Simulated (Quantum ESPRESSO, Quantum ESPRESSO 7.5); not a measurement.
# stanene, 1 layer: a series in biaxial strain

Wanted: a table for stanene, 1 layer against biaxial strain, and what can be fitted to it.

Main program and level: Quantum ESPRESSO 7.5; plane-wave DFT, PBE, GBRV ultrasoft pseudopotentials.

## 1. The starting structure

The cell holds 2 atoms: 2 Sn. Cell: a = 4.670 Å, b = 4.670 Å, c = 15.850 Å, α = 90.0°, β = 90.0°, γ = 120.0°. It derives from Sn. Vacuum lies along c.

Set-up: Cell and atoms are first relaxed; each strained cell is then held and the atoms relax in it. A periodic run with 15 Å of vacuum in the starting cell gives the vacuum levels, and bands follow along a path. The bands are repeated with spin-orbit coupling and fully relativistic files.

Members -2, -1, 0, 1 and 2 took the same steps and show in the table alone.

## 2. Variable-cell relaxation of the reference

What the set-up leaves free in this member is relaxed.

ref.relax.in reads:

```
&control
  prefix = 'ref.relax'
  outdir = './out'
  pseudo_dir = './pseudo'
  nstep = 80
  forc_conv_thr = 0.0004
  calculation = 'vc-relax'
  etot_conv_thr = 1e-06
/
&system
  ibrav = 0
  nat = 2
  ntyp = 1
  ecutwfc = 50
  ecutrho = 250
  occupations = 'smearing'
  smearing = 'fd'
  degauss = 0.004
/
&electrons
  conv_thr = 1e-09
  mixing_beta = 0.4
  electron_maxstep = 120
  mixing_mode = 'plain'
/
&ions
/
&cell
  cell_dofree = '2Dxy'
  press_conv_thr = 0.3
/
ATOMIC_SPECIES
  Sn  118.7100  sn_pbe_v1.4.uspp.F.UPF
CELL_PARAMETERS angstrom
  4.67000000000000 0.00000000000000 0.00000000000000
  -2.33500000000000 4.04433863567333 0.00000000000000
  0.00000000000000 0.00000000000000 15.85000000000000
ATOMIC_POSITIONS crystal
  Sn  0.666666666700 0.333333333300 0.473186119874
  Sn  0.333333333300 0.666666666700 0.526813880126
K_POINTS automatic
  6 6 1 0 0 0
```

The run is started by

```
> OMP_NUM_THREADS=1 mpirun -n 4 pw.x -nk 2 -in ref.relax.in > ref.relax.out
```

What it wrote:

```text
Program PWSCF v.7.5 starts
[citation notice left out]

     Parallel version (MPI & OpenMP), running on       4 processor cores
     Number of MPI processes:                 4
     Threads/MPI process:                     1

     MPI processes distributed on     1 nodes
[...]
Current dimensions of program PWSCF are:
     Max number of different atomic species (ntypx) = 10
     Max number of k-points (npk) =  40000
     Max angular momentum in pseudopotentials (lmaxx) =  4
     Message from routine setup:
     using ibrav=0 with symmetry is DISCOURAGED, use correct ibrav instead

     K-points division:     npool     =       2
     R & G space division:  proc/nbgrp/npool/nimage =       2
     Subspace diagonalization in iterative solution of the eigenvalue problem:
     a serial algorithm will be used

     Parallelization info
     --------------------
     sticks:   dense  smooth     PW     G-vecs:    dense   smooth      PW
     Min         672     534    155                67444    48306    7367
     Max         673     535    158                67455    48321    7368
     Sum        1345    1069    313               134899    96627   14735

     Using Slab Decomposition

     bravais-lattice index     =            0
     lattice parameter (alat)  =       8.8250  a.u.
     unit-cell volume          =    2020.1809 (a.u.)^3
     number of atoms/cell      =            2
     number of atomic types    =            1
     number of electrons       =        28.00
     number of Kohn-Sham states=           18
     kinetic-energy cutoff     =      50.0000  Ry
     charge density cutoff     =     250.0000  Ry
     scf convergence threshold =      1.0E-09
     mixing beta               =       0.4000
     number of iterations used =            8  plain     mixing
     energy convergence thresh.=      1.0E-06
     force convergence thresh. =      4.0E-04
     press convergence thresh. =      3.0E-01
     Exchange-correlation=  SLA  PW   PBX  PBC
                           (   1   4   3   4   0   0   0)
     nstep                     =           80

     celldm(1)=   8.825021  celldm(2)=   0.000000  celldm(3)=   0.000000
     celldm(4)=   0.000000  celldm(5)=   0.000000  celldm(6)=   0.000000

     crystal axes: (cart. coord. in units of alat)
               a(1) = (   1.000000   0.000000   0.000000 )
               a(2) = (  -0.500000   0.866025   0.000000 )
               a(3) = (   0.000000   0.000000   3.394004 )

     reciprocal axes: (cart. coord. in units 2 pi/alat)
               b(1) = (  1.000000  0.577350 -0.000000 )
               b(2) = (  0.000000  1.154701  0.000000 )
               b(3) = (  0.000000 -0.000000  0.294637 )

     PseudoPot. # 1 for Sn read from file:
     ./pseudo/sn_pbe_v1.4.uspp.F.UPF
     Pseudo is Ultrasoft + core correction, Zval = 14.0
     Generated by new atomic code, or converted to UPF format
     Using radial grid of  891 points,  6 beta functions with:
                l(1) =   0
                l(2) =   0
                l(3) =   1
                l(4) =   1
                l(5) =   2
                l(6) =   2
     Q(r) pseudized with  8 coefficients,  rinner =    1.350   1.350   1.350
                                                       1.350   1.350

     atomic species   valence    mass     pseudopotential
     Sn               14.00   118.71000     Sn( 1.00)

     12 Sym. Ops., with inversion, found

   Cartesian axes

     site n.     atom                  positions (alat units)
         1        Sn     tau(   1) = (   0.5000000   0.2886751   1.6059957  )
         2        Sn     tau(   2) = (  -0.0000000   0.5773503   1.7880086  )

     number of k points=     7  Fermi-Dirac smearing, width (Ry)=  0.0040
                       cart. coord. in units 2pi/alat
        k(    1) = (   0.0000000   0.0000000   0.0000000), wk =   0.0555556
        k(    2) = (   0.0000000   0.1924501   0.0000000), wk =   0.3333333
        k(    3) = (   0.0000000   0.3849002   0.0000000), wk =   0.3333333
        k(    4) = (   0.0000000  -0.5773503   0.0000000), wk =   0.1666667
        k(    5) = (   0.1666667   0.2886751   0.0000000), wk =   0.3333333
        k(    6) = (   0.1666667   0.4811252   0.0000000), wk =   0.6666667
        k(    7) = (   0.3333333   0.5773503   0.0000000), wk =   0.1111111

     Dense  grid:   134899 G-vectors     FFT dimensions: (  45,  45, 160)

     Smooth grid:    96627 G-vectors     FFT dimensions: (  40,  40, 135)

     Estimated max dynamical RAM per process >     156.84 MB

     Estimated total dynamical RAM >     594.42 MB

     Check: negative core charge=   -0.000002

     Initial potential from superposition of free atoms

     starting charge      25.9999, renormalised to      28.0000

     negative rho (up, down):  3.503E-04 0.000E+00
     Starting wfcs are   18 randomized atomic wfcs

     total cpu time spent up to now is        0.7 secs

     per-process dynamical memory:    49.4 Mb

     Self-consistent Calculation

     iteration #  1     ecut=    50.00 Ry     beta= 0.40
     Davidson diagonalization with overlap
     ethr =  1.00E-02,  avg # of iterations =  7.3

     negative rho (up, down):  1.978E-04 0.000E+00

     total cpu time spent up to now is        2.0 secs

     total energy              =    -318.20287060 Ry
     estimated scf accuracy    <       2.26051170 Ry

     iteration #  2     ecut=    50.00 Ry     beta= 0.40
[...]
negative rho (up, down):  2.485E-04 0.000E+00

[...]
total energy              =    -318.33200081 Ry
     estimated scf accuracy    <       0.18360801 Ry

     iteration #  3     ecut=    50.00 Ry     beta= 0.40
[...]
negative rho (up, down):  3.434E-04 0.000E+00

[...]
total energy              =    -318.41572286 Ry
     estimated scf accuracy    <       0.01624199 Ry

     iteration #  4     ecut=    50.00 Ry     beta= 0.40
[...]
negative rho (up, down):  3.715E-04 0.000E+00

[...]
total energy              =    -318.42130424 Ry
     estimated scf accuracy    <       0.00667418 Ry

     iteration #  5     ecut=    50.00 Ry     beta= 0.40
[...]
negative rho (up, down):  3.968E-04 0.000E+00

[...]
total energy              =    -318.42342664 Ry
     estimated scf accuracy    <       0.00018634 Ry

     iteration #  6     ecut=    50.00 Ry     beta= 0.40
[...]
negative rho (up, down):  4.089E-04 0.000E+00

[...]
Sn               0.6666666667        0.3333333333        0.4730870887
Sn               0.3333333333        0.6666666667        0.5269129113

[...]
NEW-OLD atomic charge density approx. for the potential
     New effective cutoffs (rho, wfc):  251.12   50.23

     Check: negative core charge=   -0.000002

     negative rho (up, down):  4.114E-04 0.000E+00

     total cpu time spent up to now is       32.4 secs

     per-process dynamical memory:    57.0 Mb

[...]
!    total energy              =    -318.42359723 Ry
[...]
Total force =     0.001348     Total SCF correction =     0.000031
[...]
number of bfgs steps    =   3
[...]
new trust radius        =       0.0145544443 bohr
[...]
!    total energy              =    -318.42373344 Ry
[...]
Total force =     0.001563     Total SCF correction =     0.000004
[...]
number of bfgs steps    =   4
[...]
new trust radius        =       0.0218316665 bohr
[...]
!    total energy              =    -318.42390251 Ry
[...]
Total force =     0.001809     Total SCF correction =     0.000012
[...]
number of bfgs steps    =   5
[...]
new trust radius        =       0.0327474997 bohr
[...]
!    total energy              =    -318.42407542 Ry
[...]
Total force =     0.002117     Total SCF correction =     0.000000
[...]
number of bfgs steps    =   6
[...]
new trust radius        =       0.0411407093 bohr
[...]
!    total energy              =    -318.42415719 Ry
[...]
Total force =     0.002568     Total SCF correction =     0.000011
[...]
number of bfgs steps    =   7
[...]
new trust radius        =       0.0022787311 bohr
[...]
!    total energy              =    -318.42416384 Ry
[...]
Total force =     0.002330     Total SCF correction =     0.000020
[...]
number of bfgs steps    =   8
[...]
WARNING: bfgs curvature condition failed, Theta= 0.884
     new trust radius        =       0.0025066042 bohr
[...]
!    total energy              =    -318.42417034 Ry
[...]
Total force =     0.002046     Total SCF correction =     0.000004
[...]
number of bfgs steps    =   9
[...]
new trust radius        =       0.0037599063 bohr
[...]
!    total energy              =    -318.42417958 Ry
[...]
Total force =     0.001566     Total SCF correction =     0.000006
[...]
number of bfgs steps    =  10
[...]
new trust radius        =       0.0056398595 bohr
[...]
!    total energy              =    -318.42418871 Ry
[...]
Total force =     0.000912     Total SCF correction =     0.000007
[...]
number of bfgs steps    =  11
[...]
new trust radius        =       0.0084483974 bohr
[...]
!    total energy              =    -318.42419381 Ry
[...]
Total force =     0.000044     Total SCF correction =     0.000004
[...]
number of bfgs steps    =  12
[...]
new trust radius        =       0.0004925729 bohr
[...]
!    total energy              =    -318.42419383 Ry
[...]
Total force =     0.000007     Total SCF correction =     0.000003
[...]
Self-consistent Calculation

     iteration #  1     ecut=    50.00 Ry     beta= 0.40
     Davidson diagonalization with overlap
     c_bands:  3 eigenvalues not converged
     c_bands:  4 eigenvalues not converged
     c_bands:  3 eigenvalues not converged
     c_bands:  2 eigenvalues not converged
     ethr =  1.00E-06,  avg # of iterations = 20.0

     negative rho (up, down):  6.837E-05 0.000E+00

     total cpu time spent up to now is      143.3 secs

     total energy              =    -317.93288747 Ry
     estimated scf accuracy    <       2.76026148 Ry

[...]
iteration # 17     ecut=    50.00 Ry     beta= 0.40
[...]
negative rho (up, down):  4.145E-04 0.000E+00

[...]
End of self-consistent calculation

          k = 0.0000 0.0000 0.0000 ( 11659 PWs)   bands (ev):

   -22.8301 -22.8301 -22.7325 -22.7325 -22.6964 -22.6537 -22.4796 -22.4796
   -22.4184 -22.4184 -10.8134  -4.6608  -1.5687  -1.5687  -0.9056   0.4654
     2.5544   2.6690

          k =-0.0000 0.1955 0.0000 ( 11661 PWs)   bands (ev):

   -22.8371 -22.8362 -22.7423 -22.7154 -22.6845 -22.6320 -22.5088 -22.5064
   -22.4099 -22.3956 -10.5677  -5.0491  -2.9097  -2.0092   0.2966   0.5072
     2.0005   2.7799

          k =-0.0000 0.3910 0.0000 ( 11709 PWs)   bands (ev):

   -22.8454 -22.8334 -22.7675 -22.6854 -22.6825 -22.5756 -22.5497 -22.5382
   -22.4160 -22.3695  -9.8681  -6.5354  -2.8945  -2.6239  -0.3592   0.4327
     2.5881   3.6066

          k = 0.0000-0.5865 0.0000 ( 11710 PWs)   bands (ev):

   -22.8479 -22.8181 -22.7903 -22.6884 -22.6707 -22.5684 -22.5518 -22.5333
   -22.4315 -22.3597  -9.1780  -7.6189  -2.8647  -2.4863  -0.9228   0.2125
     3.0768   3.9697

          k = 0.1693 0.2933 0.0000 ( 11690 PWs)   bands (ev):

   -22.8501 -22.8327 -22.7585 -22.7015 -22.6592 -22.6022 -22.5378 -22.5333
   -22.4244 -22.3646 -10.0895  -6.0463  -2.9245  -2.9204   0.1120   1.4390
     1.9005   3.0683

          k = 0.1693 0.4888 0.0000 ( 11679 PWs)   bands (ev):

   -22.8601 -22.8181 -22.7861 -22.6745 -22.6487 -22.5784 -22.5590 -22.5362
   -22.4588 -22.3394  -9.2428  -7.4179  -3.6446  -2.2940  -0.7677   1.5458
     2.7773   3.1915

[...]
the Fermi energy is    -1.4841 ev

!    total energy              =    -318.42239905 Ry
     estimated scf accuracy    <          6.7E-12 Ry
     smearing contrib. (-TS)   =      -0.00080964 Ry
     internal energy E=F+TS    =    -318.42158941 Ry

     The total energy is F=E-TS. E is the sum of the following terms:
     one-electron contribution =    -683.72727665 Ry
     hartree contribution      =     349.98928700 Ry
     xc contribution           =     -85.88431985 Ry
     ewald contribution        =     101.20072010 Ry

     convergence has been achieved in  17 iterations

     negative rho (up, down):  4.145E-04 0.000E+00

     Forces acting on atoms (cartesian axes, Ry/au):

     atom    1 type  1   force =     0.00000000    0.00000000   -0.00000603
     atom    2 type  1   force =     0.00000000    0.00000000    0.00000603

     Total force =     0.000009     Total SCF correction =     0.000002
     SCF correction compared to forces is large: reduce conv_thr to get better values

     Computing stress (Cartesian axis) and pressure

     negative rho (up, down):  4.145E-04 0.000E+00
          total   stress  (Ry/bohr**3)                   (kbar)     P=       -1.69
  -0.00000259   0.00000000   0.00000000           -0.38        0.00        0.00
   0.00000000  -0.00000259   0.00000000            0.00       -0.38        0.00
   0.00000000   0.00000000  -0.00002919            0.00        0.00       -4.29

[...]
=------------------------------------------------------------------------------=
   JOB DONE.
=------------------------------------------------------------------------------=
```

Run time: 2.7 min. Hardware: 4 MPI ranks of Arm Neoverse V1, shared host; peak memory 0.73 GiB; 11 min of CPU time.

Relaxation path:

| step | energy less that of the first step (eV) | largest force (eV/Å) | volume (Å³) |
| --- | --- | --- | --- |
| 1 | 0.0000 | 0.0176 | 299.36 |
| 2 | -0.0009 | 0.0196 | 298.97 |
| 3 | -0.0019 | 0.0223 | 298.54 |
| 4 | -0.0033 | 0.0245 | 297.89 |
| 5 | -0.0051 | 0.0284 | 296.93 |
| 6 | -0.0074 | 0.0329 | 295.48 |
| 7 | -0.0098 | 0.0385 | 293.32 |
| 8 | -0.0109 | 0.0467 | 290.61 |
| 9 | -0.0110 | 0.0424 | 290.52 |
| 10 | -0.0111 | 0.0372 | 290.42 |
| 11 | -0.0112 | 0.0285 | 290.39 |
| 12 | -0.0113 | 0.0166 | 290.29 |
| 13 | -0.0114 | 0.0008 | 290.07 |
| 14 | -0.0114 | 0.0001 | 290.05 |
| 15 | 0.0130 | 0.0002 | 290.05 |

| cell as run | before | after | change |
| --- | --- | --- | --- |
| a (Å) | 4.670 | 4.597 | -1.6 % |
| b (Å) | 4.670 | 4.597 | -1.6 % |

The atoms that moved most (Å, along periodic axes as changes of fractional coordinates times the final cell, across vacuum about the mean position):

| atom | dx | dy | dz | length |
| --- | --- | --- | --- | --- |
| Sn1 | 0.000 | 0.000 | -0.027 | 0.027 |
| Sn2 | 0.000 | 0.000 | 0.027 | 0.027 |

Final coordinates:

```
CELL_PARAMETERS angstrom
4.59680 0.00000 0.00000
-2.29840 3.98094 0.00000
0.00000 0.00000 15.85000
ATOMIC_POSITIONS crystal
Sn 0.66667 0.33333 0.47150
Sn 0.33333 0.66667 0.52850
```

 The last row is no step: it is a fresh SCF in the final cell with a new plane-wave basis, +24 meV from the row before, a sign that the cell is biased by the basis (Pulay stress).

Read from the output:

```
free energy             : -4332.3574 eV
energy at zero smearing : -4332.3519 eV
Fermi energy            : -1.484 eV
```

(Part 1 of 8 ends here.)

[Logs are printed without paths, hosts, clocks, repeated set-up lines and the standing remarks that a program may print on its own settings, such as how far it seeks lower states.]

[Hosts, paths, dates, database ids (printed as entryN), source tags and the programs' standing remarks are cut or masked in the printed files.]

[Maps of the electrostatic potential energy from the unnamed code leave out the sawtooth potential of an applied field or a dipole correction, so their vacuum need not be flat; planar profiles and work functions include it.]
